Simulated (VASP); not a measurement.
BaCu:

```
CELL_PARAMETERS angstrom
0.00000 2.98757 2.98757
2.98757 0.00000 2.98757
2.98757 2.98757 0.00000
ATOMIC_POSITIONS crystal
Ba 0.00000 0.00000 0.00000
Cu 0.50000 0.50000 0.50000
```

The cell was built by a generator and needn't be a form met in nature.

* Program: VASP 6.6.1
* Task: relaxation of cell and atoms
* Functional: r2SCAN
* Dispersion: rVV10
* Potentials or basis: VASP PAW PBE potentials, release 64 (Ba_sv, Cu)
* Cutoff: 600 eV
* k mesh: 8 × 8 × 8
* Occupations: fermi-dirac, width 0.05 eV
* Spin: no spin polarisation

At the start: pressure 11.0 GPa; volume 26.67 Å³/atom.

Problem. Where does the relaxation end?

Solution. Over 3 steps the energy falls by 240.4 meV/atom and the volume is 35.44 Å³/atom (+32.9 %); space group Fm-3m (No. 225, to 0.05 Å).

The path:
| step | energy change (eV) | largest force (eV/Å) | pressure (GPa) | volume (Å³) |
| --- | --- | --- | --- | --- |
| 1 | 0.0000 | 0.0000 | 10.98 | 53.33 |
| 2 | -0.4761 | 0.0000 | 0.66 | 68.72 |
| 3 | -0.4807 | 0.0000 | -0.02 | 70.89 |

Final structure:
```
Ba Cu
1.0
     0.00000    3.28480    3.28480
     3.28480    0.00000    3.28480
     3.28480    3.28480    0.00000
Ba Cu
1 1
Direct
  0.00000 0.00000 0.00000
  0.50000 0.50000 0.50000
```

Caveat: the volume moved by over 15 % at a fixed basis, so the end points are rough; the PAW data sets were made with another functional, which shifts forces and pressure a little; pairwise dispersion overbinds metals, which lowers pressure and volume.

The VASP run behind this (2 atoms in its input) took 9.3 min (wall time) on one MPI rank of Intel Xeon Platinum 8375C (Ice Lake). The command was `mpirun -np 1 vasp_std > vasp.out`. The host was shared with other jobs, which can slow a run.
